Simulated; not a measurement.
**Computed properties of B4SbN3 (ordering on zincblende)**

All numbers come from an electronic-structure code. No magnetic order. The prototype was imposed, so other structures may be more stable.

The cell is an ordered 8-atom cell of B4SbN3 on the zincblende lattice (P-43m); cell and atoms were relaxed with r2SCAN. Space group P-43m (No. 215), cubic; conventional cell a = 4.125 Å, 8.77 Å³ an atom. Around N lie 4 B at 1.73 Å; around B lie 3 N at 1.73 Å and 1 Sb at 2.01 Å; around Sb lie 4 B at 2.01 Å.

```xyz
8
Lattice="4.1250 0.0000 0.0000 0.0000 4.1250 0.0000 0.0000 0.0000 4.1250" Properties=species:S:1:pos:R:3 pbc="T T T"
N     2.0625    0.0000    0.0000
B     0.9035    3.2215    3.2215
N     0.0000    2.0625    0.0000
B     3.2215    0.9035    3.2215
N     0.0000    0.0000    2.0625
B     3.2215    3.2215    0.9035
Sb    2.0625    2.0625    2.0625
B     0.9035    0.9035    0.9035
```

Gaps on the r2SCAN cell, each the least over its mesh and the special points:

| level | k mesh | gap (eV) | kind | edges | least direct gap (eV) | rough cost |
| --- | --- | --- | --- | --- | --- | --- |
| PBE | 6×6×6 | none (overlap 0.39) | – | – | – | 4 core-seconds |
| PBE+SOC | 6×6×6 | none (overlap 0.45) | – | – | – | 11 core-seconds |
| r2SCAN | 6×6×6 | none (overlap 0.31) | – | – | – | 4 core-seconds |

All runs use a smearing of 0.02 eV.
Wave cutoffs: 420 eV, 500 eV (r2SCAN).
Points off the special ones are mesh points or PBE's searched band edges, reused at the other levels.
Costs come from shared machines and give only the order; PBE's includes the band path. The runs had 4 threads of AMD EPYC 9R45 96-Core Processor (Zen 5), on a shared host.

With r2SCAN the bands overlap by 0.31 eV (counted from 1, band 21 peaks at Γ and band 22 bottoms out at Γ–X (0.30 of the way from Γ)): no gap. PBE+SOC gives no gap: the lowest nominally empty band dips 0.45 eV below the top of the last filled one (its bottom at Γ–X (0.33 of the way from Γ), the top at Γ), so the cell is a metal or semimetal at this level.

No level opens a gap, but no hybrid is among them, and semilocal functionals can close a real gap.

Only the levels marked +SOC include spin-orbit coupling.
